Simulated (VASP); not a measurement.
Input of a VASP 6.6.1 run:

The input INCAR:

```
ALGO = Normal
DIPOL = 0.5 0.5 0.500
EDIFF = 1E-6
ENCUT = 520
GGA = PS
IDIPOL = 3
ISIF = 2
ISMEAR = 1
LASPH = T
LCHARG = T
LDIPOL = T
LELF = T
LREAL = F
LVACPOTAV = T
LVHAR = T
LWAVE = F
NELM = 60
PREC = Accurate
SIGMA = 0.1
```

File KPOINTS:

```
k-points
0
Gamma
  11 11 1
```

POSCAR

```
TiN                                     
1.0
    2.9754204700      0.0000000000      0.0000000000
    0.0000000000      2.9754204700      0.0000000000
    0.0000000000      0.0000000000     26.8022089000
  Ti              N             
     4     4
Direct
     0.0000000000000000    0.0000000000000000    0.3870113755365046
     0.5000000000000000    0.5000000000000000    0.4625132141838306
     1.0000000000000000    1.0000000000000000    0.5374867858161692
     0.5000000000000000    0.5000000000000000    0.6129886244634952
     0.5000000000000000    0.5000000000000000    0.3807083869349848
     0.0000000000000000    0.0000000000000000    0.4597651251705135
     0.5000000000000000    0.5000000000000000    0.5402348748294863
     0.0000000000000000    1.0000000000000000    0.6192916130650149
```

Potentials or basis: VASP PAW PBE potentials, release 64 (Ti_sv, N).

Run with:

```bash
$ cat potpaw_PBE.64/Ti_sv/POTCAR potpaw_PBE.64/N/POTCAR > POTCAR
$ mpirun -np 1 vasp_std > vasp.out
```

(1) What does it give for the work function of the upper face?

(2) What does it give for the work function of the lower face?

(3) What does it give for the largest force?

(4) Estimate the band gap on the k mesh.

## Answers

(1) 2.87 eV.

(2) 2.87 eV.

(3) 0.015 eV/Å.

(4) none (metal or under the smearing width).

Caveat: the PAW data sets were made with another functional, which shifts forces and pressure a little.

Timing: the VASP run behind this took 4.7 min on one MPI rank of Intel Xeon Platinum 8488C (Sapphire Rapids). The host was shared with other jobs.
